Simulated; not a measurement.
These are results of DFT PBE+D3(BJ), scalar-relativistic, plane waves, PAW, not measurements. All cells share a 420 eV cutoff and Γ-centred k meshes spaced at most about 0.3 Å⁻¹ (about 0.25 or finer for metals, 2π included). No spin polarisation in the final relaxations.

Temperature and zero-point effects are left out. All come from trial cells, and lower structures may exist.

Question: Order these relaxed structures of SiTe2 by energy, lowest first, with the energy over the lowest of them.
A. Space group P-3m1 (No. 164), trigonal, a = 3.740 Å, c = 13.733 Å. Si has 6 Te at 2.71 Å; Te on its first site is surrounded by 3 Si at 2.71 Å; around Te on its second site lie 3 Si at 2.71 Å.
B. Space group R-3m (No. 166), trigonal, a = 3.748 Å, c = 19.487 Å. Around Si lie 6 Te at 2.71 Å; around Te lie 3 Si at 2.71 Å.

Answer: B (0 meV/atom), A (13 meV/atom). Forms: B cadmium chloride type, R-3m; A P-3m1. Counting Te atoms around Si (those within 1.25 times the shortest such distance or 1.15 times the sum of covalent radii, 1.27 where that leaves under three): B has Si 6; A has Si 6. Even the lowest lies +0.04 eV/atom against the elements.

The k mesh leaves some 4 meV/atom of noise in the energy of each metallic cell. Spin–orbit coupling, which can matter for Te, is left out. Cells relaxed within their symmetry can be saddle points. The R-3m cell of SiTe2 came from shaking the P-3m1 one. The part of the Crystallography Open Database at hand lists SiTe2 in space group No. 164; sharing a group (P-3m1) doesn't make a cell the listed structure. Some structure types and database cells were kept out of the candidates from the start, so a known form may be missing.

Timing: of two of the runs behind this (PBE+D3(BJ) cell relaxation; inputs of 3 to 6 atoms), the shorter took 9.9 s of wall time and the longer 19 s, on 4 threads of Intel Xeon 6975P-C (Granite Rapids). Launch command: `dft run input.yaml --threads 4 --pin off --max-ram 8192MiB --backend cpu --events-out ev --progress --plain --runs-dir out`. The hosts were shared with other jobs. The program was a development build.
